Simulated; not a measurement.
Computed with DFT PBE, scalar-relativistic, plane waves, PAW. All cells share a 420 eV cutoff and Γ-centred k meshes spaced at most about 0.3 Å⁻¹ (about 0.25 or finer for metals, 2π included). Spin is collinear.

Temperature and zero-point effects are left out.

Two relaxed structures of CaCoC6N6:

1. (parallel moments up to 0.7 μB)

Space group Fm-3m (No. 225). a = 11.276 Å, b = 11.276 Å, c = 11.276 Å, α = 90.00°, β = 90.00°, γ = 90.00°
```json
{"atom": "Ca", "site": "4a", "symmetry": "m-3m", "x": "0.0000", "y": "0.0000", "z": "0.0000"}
{"atom": "Co", "site": "4b", "symmetry": "m-3m", "x": "0.5000", "y": "0.0000", "z": "0.0000"}
{"atom": "C", "site": "24e", "symmetry": "4m.m", "x": "0.2302", "y": "0.0000", "z": "0.0000"}
{"atom": "N", "site": "24e", "symmetry": "4m.m", "x": "0.3341", "y": "0.0000", "z": "0.0000"}
```

2. (parallel moments up to 0.7 μB)

Space group Fm-3m (No. 225). a = 11.013 Å, b = 11.013 Å, c = 11.013 Å, α = 90.00°, β = 90.00°, γ = 90.00°
| atom | site | symmetry | x | y | z |
| --- | --- | --- | --- | --- | --- |
| Ca | 4b | m-3m | 0.5000 | 0.0000 | 0.0000 |
| Co | 4a | m-3m | 0.0000 | 0.0000 | 0.0000 |
| C | 24e | 4m.m | 0.1711 | 0.0000 | 0.0000 |
| N | 24e | 4m.m | 0.2771 | 0.0000 | 0.0000 |

Task: Which would you expect to be lower, and how large is the difference?

Result: Cell 2 is lower, by 0.30 eV/atom. Cell 1 has space group Fm-3m (No. 225), 25.6 Å³/atom and no gap on its mesh; cell 2 has space group Fm-3m (No. 225), 23.9 Å³/atom and no gap. The shortest distance is 1.17 Å (C–N) in cell 1 and 1.17 Å (C–N) in cell 2. The denser one is the lower, and pressure would at first widen the difference. Even the lower one lies +0.18 eV/atom against the reference forms of the elements (uncorrected), so neither is stable at this level. In cell 1, Ca has 6 C at 2.60 Å; around Co lie 6 N at 1.87 Å; C has 1 N at 1.17 Å and 1 Ca at 2.60 Å; N has 1 C at 1.17 Å and 1 Co at 1.87 Å. In cell 2, around Ca lie 6 N at 2.46 Å; around Co lie 6 C at 1.88 Å; around C lie 1 N at 1.17 Å and 1 Co at 1.88 Å; around N lie 1 C at 1.17 Å and 1 Ca at 2.46 Å. Both come from invented guesses. Shaken at random and relaxed again, cell 1 came back.

In such compounds of Co a zero gap at this level may well be an artefact, since no Hubbard U is applied. The magnetic state reached may not be the lowest. Cells without such a test can be saddle points. Some candidate types were left out of the draw beforehand, so a known form may be missing.
